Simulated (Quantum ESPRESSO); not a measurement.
# Grüneisen parameters and expansion of ZnO (P6_3mc), part 4 of 9

Aim: how the vibrations of ZnO shift with volume, and the expansion that follows.

Quantum ESPRESSO 7.5; DFT PBE, scalar-relativistic, plane waves, GBRV ultrasoft pseudopotentials.

So far. Step 3 (Finding the static equilibrium): After the last step pw.x solved the final cell once more on a basis chosen for it, which moves the energy without moving the atoms. Step 4 (Self-consistent run): On a basis chosen for the relaxed cell the pressure is -0.14 GPa, small enough for phonons.

### 5. Zone-centre response

In a polar crystal the Born charges and ε∞ give the long-range dipole term that a finite supercell misses. They are those of this k-mesh and were not tested on a denser one; where the gap is small they converge slowly, and the LO modes with them.

Input file ph.in:

```
phonons
&inputph
   prefix = 'x'
   outdir = './tmp'
   fildyn = 'x.dyn'
   tr2_ph = 1.0d-18
   epsil = .true.
/
0.000000000 0.000000000 0.000000000
```

Input file scf.in:

```
&control
   calculation = 'scf'
   prefix = 'x'
   outdir = './tmp'
   pseudo_dir = './pseudo'
   tprnfor = .true.
   tstress = .true.
/
&system
   ibrav = 0
   nat = 4
   ntyp = 2
   ecutwfc = 45.0
   ecutrho = 270.0
   occupations = 'fixed'
   nbnd = 28
/
&electrons
   conv_thr = 1.0d-12
   mixing_beta = 0.7
   electron_maxstep = 100
/
ATOMIC_SPECIES
 Zn     65.3800  Zn.upf
 O      15.9990  O.upf
CELL_PARAMETERS angstrom
     3.280785008    0.000000000    0.000000000
    -1.640392504    2.841243162    0.000000000
     0.000000000    0.000000000    5.296279108
ATOMIC_POSITIONS crystal
 Zn     0.333333333   0.666666667   0.499981833
 Zn     0.666666667   0.333333333  -0.000018167
 O      0.666666667   0.333333333   0.379028167
 O      0.333333333   0.666666667   0.879028167
K_POINTS automatic
 10 10 6 0 0 0
```

Started as:

```bash
$ OMP_NUM_THREADS=1 mpirun -n 8 ph.x -nk 8 -in ph.in > ph.out
```

What it wrote:

```text
[banner, memory and clock lines left out]
Program PHONON v.7.5

     ./tmp/x.save/

     IMPORTANT: XC functional enforced from input :
     Exchange-correlation= PBE
                           (   1   4   3   4   0   0   0)
     Any further DFT definition will be discarded
     Please, verify this is what you really want

     G-vector sticks info

     Check: negative core charge=   -0.000003
     Reading collected, re-writing distributed wavefunctions in ./tmp/

     Number and degeneracy of irreps per q-point
       N         xq(1)         xq(2)         xq(3)   N irreps
       1   0.000000000   0.000000000   0.000000000       8
        1   1   1   1   2   2   2   2

     Calculation of q =    0.0000000   0.0000000   0.0000000

     phonons

     bravais-lattice index     =            0
     lattice parameter (alat)  =       6.1998  a.u.
     unit-cell volume          =     333.1606 (a.u.)^3
     number of atoms/cell      =            4
     number of atomic types    =            2
     kinetic-energy cut-off    =      45.0000  Ry
     charge density cut-off    =     270.0000  Ry
     convergence threshold     =      1.0E-18
     beta                      =       0.7000
     number of iterations used =            4
     Exchange-correlation= PBE
                           (   1   4   3   4   0   0   0)

     celldm(1)=    6.19979  celldm(2)=    0.00000  celldm(3)=    0.00000
     celldm(4)=    0.00000  celldm(5)=    0.00000  celldm(6)=    0.00000

     crystal axes: (cart. coord. in units of alat)
               a(1) = (  1.0000  0.0000  0.0000 )
               a(2) = ( -0.5000  0.8660  0.0000 )
               a(3) = (  0.0000  0.0000  1.6143 )

     reciprocal axes: (cart. coord. in units 2 pi/alat)
               b(1) = (  1.0000  0.5774 -0.0000 )
               b(2) = (  0.0000  1.1547  0.0000 )
               b(3) = (  0.0000 -0.0000  0.6195 )

     Atoms inside the unit cell:

     Cartesian axes

     site n.  atom      mass           positions (alat units)
        1  Zn     65.3800   tau(    1) = (   -0.00000    0.57735    0.80714  )
        2  Zn     65.3800   tau(    2) = (    0.50000    0.28868   -0.00003  )
        3  O      15.9990   tau(    3) = (    0.50000    0.28868    0.61188  )
        4  O      15.9990   tau(    4) = (   -0.00000    0.57735    1.41904  )

     Computing dynamical matrix for
                    q = (   0.0000000   0.0000000   0.0000000 )

     13 Sym.Ops. (with q -> -q+G )

     G cutoff =  262.8799  (  24977 G-vectors)     FFT grid: ( 36, 36, 54)
     G cutoff =  175.2532  (  13537 G-vectors)  smooth grid: ( 27, 27, 48)
     number of k points=    56
                       cart. coord. in units 2pi/alat
        k(    1) = (   0.0000000   0.0000000   0.0000000), wk =   0.0033333
        k(    2) = (   0.0000000   0.0000000   0.1032418), wk =   0.0066667
        k(    3) = (   0.0000000   0.0000000   0.2064836), wk =   0.0066667
        k(    4) = (   0.0000000   0.0000000  -0.3097255), wk =   0.0033333
        k(    5) = (   0.0000000   0.1154701   0.0000000), wk =   0.0200000
        k(    6) = (   0.0000000   0.1154701   0.1032418), wk =   0.0400000
        k(    7) = (   0.0000000   0.1154701   0.2064836), wk =   0.0400000
        k(    8) = (   0.0000000   0.1154701  -0.3097255), wk =   0.0200000
        k(    9) = (   0.0000000   0.2309401   0.0000000), wk =   0.0200000
        k(   10) = (   0.0000000   0.2309401   0.1032418), wk =   0.0400000
        k(   11) = (   0.0000000   0.2309401   0.2064836), wk =   0.0400000
        k(   12) = (   0.0000000   0.2309401  -0.3097255), wk =   0.0200000
        k(   13) = (   0.0000000   0.3464102   0.0000000), wk =   0.0200000
        k(   14) = (   0.0000000   0.3464102   0.1032418), wk =   0.0400000
        k(   15) = (   0.0000000   0.3464102   0.2064836), wk =   0.0400000
        k(   16) = (   0.0000000   0.3464102  -0.3097255), wk =   0.0200000
[...]
k(   49) = (   0.2000000   0.5773503   0.0000000), wk =   0.0200000
        k(   50) = (   0.2000000   0.5773503   0.1032418), wk =   0.0400000
        k(   51) = (   0.2000000   0.5773503   0.2064836), wk =   0.0400000
        k(   52) = (   0.2000000   0.5773503  -0.3097255), wk =   0.0200000
        k(   53) = (   0.3000000   0.5196152   0.0000000), wk =   0.0200000
        k(   54) = (   0.3000000   0.5196152   0.1032418), wk =   0.0400000
        k(   55) = (   0.3000000   0.5196152   0.2064836), wk =   0.0400000
        k(   56) = (   0.3000000   0.5196152  -0.3097255), wk =   0.0200000

     PseudoPot. # 1 for Zn read from file:
     ./pseudo/Zn.upf
     Pseudo is Ultrasoft, Zval = 20.0
     Using radial grid of  943 points,  6 beta functions with:
                l(1) =   0
                l(2) =   0
                l(3) =   1
                l(4) =   1
                l(5) =   2
                l(6) =   2
     Q(r) pseudized with  8 coefficients,  rinner =    1.100   1.100   1.100
                                                       1.100   1.100

     PseudoPot. # 2 for O  read from file:
     ./pseudo/O.upf
     Pseudo is Ultrasoft + core correction, Zval =  6.0
     Using radial grid of  737 points,  5 beta functions with:
                l(1) =   0
                l(2) =   0
                l(3) =   1
                l(4) =   1
                l(5) =   2
     Q(r) pseudized with  8 coefficients,  rinner =    0.900   0.900   0.900
                                                       0.900   0.900

     Mode symmetry, C_6v (6mm)  point group:

     Electric field:
     Dielectric constant
     Born effective charges as d Force / d E

     Atomic displacements:
     There are    8 irreducible representations

     Representation     1      1 modes -  To be done

     Representation     2      1 modes -  To be done

     Representation     3      1 modes -  To be done

     Representation     4      1 modes -  To be done

     Representation     5      2 modes -  To be done

     Representation     6      2 modes -  To be done

     Representation     7      2 modes -  To be done

     Representation     8      2 modes -  To be done

     Alpha used in Ewald sum =   2.5000

     Electric Fields Calculation

      thresh= 1.000E-02 alpha_mix =  0.700 |ddv_scf|^2 =  2.378E-08

      thresh= 1.542E-05 alpha_mix =  0.700 |ddv_scf|^2 =  1.759E-09

      thresh= 4.194E-06 alpha_mix =  0.700 |ddv_scf|^2 =  5.668E-10

      thresh= 2.381E-06 alpha_mix =  0.700 |ddv_scf|^2 =  1.392E-10

      thresh= 1.180E-06 alpha_mix =  0.700 |ddv_scf|^2 =  8.335E-12

      thresh= 2.887E-07 alpha_mix =  0.700 |ddv_scf|^2 =  2.359E-13

      thresh= 4.857E-08 alpha_mix =  0.700 |ddv_scf|^2 =  1.608E-15

[...]
atom    3  O     Mean Z*:       -2.16371
      Ex  (       -2.14684        0.00000        0.00000 )
      Ey  (       -0.00000       -2.14684        0.00000 )
      Ez  (        0.00000        0.00000       -2.19746 )
           atom    4  O     Mean Z*:       -2.16371
      Ex  (       -2.14684       -0.00000        0.00000 )
      Ey  (       -0.00000       -2.14684        0.00000 )
      Ez  (        0.00000        0.00000       -2.19746 )

          Effective charges Sum: Mean:       -0.01735
             -0.01811        0.00000       -0.00000
              0.00000       -0.01811       -0.00000
              0.00000        0.00000       -0.01583

          Effective charges (d Force / dE) in cartesian axis with asr applied:
           atom    1  Zn    Mean Z*:        2.15937
      E*x (        2.14231        0.00000       -0.00000 )
      E*y (        0.00000        2.14231        0.00000 )
      E*z (       -0.00000       -0.00000        2.19350 )
           atom    2  Zn    Mean Z*:        2.15937
      E*x (        2.14231        0.00000       -0.00000 )
      E*y (        0.00000        2.14231        0.00000 )
      E*z (        0.00000        0.00000        2.19350 )
           atom    3  O     Mean Z*:       -2.15937
      E*x (       -2.14231       -0.00000        0.00000 )
      E*y (       -0.00000       -2.14231       -0.00000 )
      E*z (        0.00000        0.00000       -2.19350 )
           atom    4  O     Mean Z*:       -2.15937
      E*x (       -2.14231       -0.00000        0.00000 )
      E*y (       -0.00000       -2.14231       -0.00000 )
      E*z (        0.00000        0.00000       -2.19350 )

     Representation #   1 mode #   1

     Self-consistent Calculation

      thresh= 1.000E-02 alpha_mix =  0.700 |ddv_scf|^2 =  2.979E-06

      thresh= 1.726E-04 alpha_mix =  0.700 |ddv_scf|^2 =  1.891E-08

      thresh= 1.375E-05 alpha_mix =  0.700 |ddv_scf|^2 =  1.515E-10

      thresh= 1.231E-06 alpha_mix =  0.700 |ddv_scf|^2 =  2.035E-10

      thresh= 1.426E-06 alpha_mix =  0.700 |ddv_scf|^2 =  1.190E-12

      thresh= 1.091E-07 alpha_mix =  0.700 |ddv_scf|^2 =  4.854E-13

[...]
End of self-consistent calculation

     Convergence has been achieved

     Representation #   2 mode #   2

     Self-consistent Calculation

[...]
End of self-consistent calculation

     Convergence has been achieved

     Representation #   3 mode #   3

     Self-consistent Calculation

[...]
End of self-consistent calculation

     Convergence has been achieved

     Representation #   4 mode #   4

     Self-consistent Calculation

[...]
End of self-consistent calculation

     Convergence has been achieved

     Representation #   5 modes #   5   6

     Self-consistent Calculation

[...]
End of self-consistent calculation

     Convergence has been achieved

     Representation #   6 modes #   7   8

     Self-consistent Calculation

[...]
End of self-consistent calculation

     Convergence has been achieved

     Representation #   7 modes #   9  10

     Self-consistent Calculation

[...]
End of self-consistent calculation

     Convergence has been achieved

     Representation #   8 modes #  11  12

     Self-consistent Calculation

      thresh= 1.000E-02 alpha_mix =  0.700 |ddv_scf|^2 =  8.758E-07

      thresh= 9.358E-05 alpha_mix =  0.700 |ddv_scf|^2 =  9.459E-09

      thresh= 9.726E-06 alpha_mix =  0.700 |ddv_scf|^2 =  2.396E-11

      thresh= 4.895E-07 alpha_mix =  0.700 |ddv_scf|^2 =  1.216E-12

      thresh= 1.103E-07 alpha_mix =  0.700 |ddv_scf|^2 =  6.826E-15

      thresh= 8.262E-09 alpha_mix =  0.700 |ddv_scf|^2 =  4.178E-17

      thresh= 6.463E-10 alpha_mix =  0.700 |ddv_scf|^2 =  2.318E-18

      thresh= 1.523E-10 alpha_mix =  0.700 |ddv_scf|^2 =  1.520E-20

     End of self-consistent calculation

     Convergence has been achieved

     Number of q in the star =    1
     List of q in the star:
          1   0.000000000   0.000000000   0.000000000

          Dielectric constant in cartesian axis

          (       5.469258348       0.000000000       0.000000000 )
          (       0.000000000       5.469258346       0.000000000 )
          (       0.000000000      -0.000000000       5.429874821 )

          Effective charges (d Force / dE) in cartesian axis without acoustic sum rule applied (asr)

           atom    1  Zn    Mean Z*:        2.15504
      Ex  (        2.13778        0.00000        0.00000 )
      Ey  (        0.00000        2.13778        0.00000 )
      Ez  (       -0.00000       -0.00000        2.18954 )
           atom    2  Zn    Mean Z*:        2.15504
      Ex  (        2.13778        0.00000       -0.00000 )
      Ey  (        0.00000        2.13778        0.00000 )
      Ez  (        0.00000        0.00000        2.18954 )
           atom    3  O     Mean Z*:       -2.16371
      Ex  (       -2.14684        0.00000        0.00000 )
      Ey  (       -0.00000       -2.14684        0.00000 )
      Ez  (        0.00000        0.00000       -2.19746 )
           atom    4  O     Mean Z*:       -2.16371
      Ex  (       -2.14684       -0.00000        0.00000 )
      Ey  (       -0.00000       -2.14684        0.00000 )
      Ez  (        0.00000        0.00000       -2.19746 )

          Effective charges Sum: Mean:       -0.01735
             -0.01811        0.00000       -0.00000
              0.00000       -0.01811       -0.00000
              0.00000        0.00000       -0.01583

          Effective charges (d Force / dE) in cartesian axis with asr applied:
           atom    1  Zn    Mean Z*:        2.15937
      E*x (        2.14231        0.00000       -0.00000 )
      E*y (        0.00000        2.14231        0.00000 )
      E*z (       -0.00000       -0.00000        2.19350 )
           atom    2  Zn    Mean Z*:        2.15937
      E*x (        2.14231        0.00000       -0.00000 )
      E*y (        0.00000        2.14231        0.00000 )
      E*z (        0.00000        0.00000        2.19350 )
           atom    3  O     Mean Z*:       -2.15937
      E*x (       -2.14231       -0.00000        0.00000 )
      E*y (       -0.00000       -2.14231       -0.00000 )
      E*z (        0.00000        0.00000       -2.19350 )
           atom    4  O     Mean Z*:       -2.15937
      E*x (       -2.14231       -0.00000        0.00000 )
      E*y (       -0.00000       -2.14231       -0.00000 )
      E*z (        0.00000        0.00000       -2.19350 )

     Diagonalizing the dynamical matrix

     q = (    0.000000000   0.000000000   0.000000000 )

 **************************************************************************
     freq (    1) =      -0.061805 [THz] =      -2.061591 [cm-1]
     freq (    2) =      -0.061805 [THz] =      -2.061591 [cm-1]
     freq (    3) =       0.298074 [THz] =       9.942666 [cm-1]
     freq (    4) =       2.695095 [THz] =      89.898694 [cm-1]
     freq (    5) =       2.695095 [THz] =      89.898694 [cm-1]
     freq (    6) =       7.363693 [THz] =     245.626366 [cm-1]
     freq (    7) =      10.406364 [THz] =     347.118924 [cm-1]
     freq (    8) =      11.016453 [THz] =     367.469315 [cm-1]
     freq (    9) =      11.016453 [THz] =     367.469315 [cm-1]
     freq (   10) =      11.942177 [THz] =     398.348156 [cm-1]
     freq (   11) =      11.942177 [THz] =     398.348156 [cm-1]
     freq (   12) =      15.348157 [THz] =     511.959414 [cm-1]
 **************************************************************************

     Mode symmetry, C_6v (6mm)  point group:

     freq (   1-   2) =         -2.1  [cm-1]   --> E_1             I+R
     freq (   3-   3) =          9.9  [cm-1]   --> A_1             I+R
     freq (   4-   5) =         89.9  [cm-1]   --> E_2             R
     freq (   6-   6) =        245.6  [cm-1]   --> B_1
     freq (   7-   7) =        347.1  [cm-1]   --> A_1             I+R
     freq (   8-   9) =        367.5  [cm-1]   --> E_1             I+R
     freq (  10-  11) =        398.3  [cm-1]   --> E_2             R
     freq (  12-  12) =        512.0  [cm-1]   --> B_1
```

Elapsed: 9.9 min, on 8 MPI ranks of Arm Neoverse V1, shared host.

ε∞:

```
5.47 0.00 0.00
0.00 5.47 0.00
0.00 0.00 5.43
```

Born charge (rows field, columns displacement), before the sum rule (e), principal values of the symmetric part by kind of site:

| atom | atoms with these values | low | middle | high | mean |
| --- | --- | --- | --- | --- | --- |
| Zn1 | 2 | 2.14 | 2.14 | 2.19 | 2.16 |
| O3 | 2 | -2.20 | -2.15 | -2.15 | -2.16 |

In full for Zn1:

```
2.14 0.00 0.00
0.00 2.14 0.00
0.00 0.00 2.19
```

The Born charges sum to zero within 0.018 e; the rest is removed before use. Acoustic frequencies in this log differ from zero by the error of the sum rule, which ph.x does not impose.

[end of part 4 of 9]

[Logs are printed without paths, hosts, clocks, repeated set-up lines and the standing remarks that a program may print on its own settings, such as how far it seeks lower states.]

[Hosts, paths, dates, database ids (printed as entryN), source tags and the programs' standing remarks are cut or masked in the printed files.]

[A step with changed settings may run another functional than the one named; its input shows which.]

[Of the runs on displaced cells, only some may be shown.]
